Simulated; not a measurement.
Method: DFT PBE, scalar-relativistic, plane waves, PAW. Settings: cutoff 420 eV, Γ-centred meshes spaced at most about 0.3 Å⁻¹, and about 0.25 Å⁻¹ or finer for metals (2π included), Gaussian smearing. No spin polarisation.

Each guess is relaxed in cell and atoms at zero pressure, on a coarse mesh first where it starts far from rest and then on a converged one. The steps can't lower the symmetry of the start, but it can rise. Energies are static (0 K, no zero-point motion).

Two unrelaxed guesses for B2SbP3:

Guess 1.

Space group P-4m2 (No. 115). a = 4.387 Å, b = 4.387 Å, c = 6.248 Å, α = 90.00°, β = 90.00°, γ = 90.00°
```json
{"atom": "B", "site": "2g", "symmetry": "2mm.", "x": "0.0000", "y": "0.5000", "z": "0.2679"}
{"atom": "Sb", "site": "1d", "symmetry": "-4m2", "x": "0.0000", "y": "0.0000", "z": "0.5000"}
{"atom": "P", "site": "1b", "symmetry": "-4m2", "x": "0.5000", "y": "0.5000", "z": "0.0000"}
{"atom": "P", "site": "1a", "symmetry": "-4m2", "x": "0.0000", "y": "0.0000", "z": "0.0000"}
{"atom": "P", "site": "1c", "symmetry": "-4m2", "x": "0.5000", "y": "0.5000", "z": "0.5000"}
```

Guess 2.

Space group R-3m:H (No. 166). a = 5.459 Å, b = 5.459 Å, c = 11.559 Å, α = 90.00°, β = 90.00°, γ = 120.00°
```
atom  site  symmetry       x       y       z
   B    6c        3m  0.3333  0.6667  0.2956
  Sb    3a       -3m  0.0000  0.0000  0.0000
   P    9d      .2/m  0.1667  0.3333  0.8333
```

Problem. Which guess leads to the lower structure, and by how much?

Solution. Guess 1 ends lower, by 0.46 eV/atom. Guess 1: P-4m2 at 20.0 Å³/atom → P4/mmm at 15.2 Å³/atom; Guess 2: R-3m at 16.6 Å³/atom → R-3m at 17.6 Å³/atom. The shortest distance is 2.05 Å (B–P) in the end of guess 1 and 2.12 Å (B–P) in the end of guess 2. The end of guess 2 holds P–P nets (shortest 2.33 Å); in the end of guess 1 the shortest P–P distance is 2.72 Å, near bonding range too. End of guess 1. Conventional cell: a = 4.091 Å, c = 5.446 Å. B has 4 P at 2.05 Å; around Sb lie 2 P at 2.72 Å and 4 P at 2.89 Å; P on its first site has 4 B at 2.05 Å and 2 P at 2.72 Å; 2 more sites not described. End of guess 2. Conventional cell: a = 4.668 Å, c = 16.768 Å. Around B lie 3 P at 2.12 Å and 3 Sb at 2.93 Å; around Sb lie 6 B at 2.93 Å and 6 P at 3.10 Å; P is surrounded by 2 B at 2.12 Å, 4 P at 2.33 Å and 2 Sb at 3.10 Å.

Ends held by symmetry can be saddle points. Neither end is the lowest form computed: that has space group P-3m1 (No. 164) and lies 255 meV/atom below the better end. Even the lowest of the cells shown lies +0.66 eV/atom against the elements. Spin–orbit coupling, which can matter for Sb, is left out. Some candidate types were left out of the draw beforehand, so a known form may be missing.
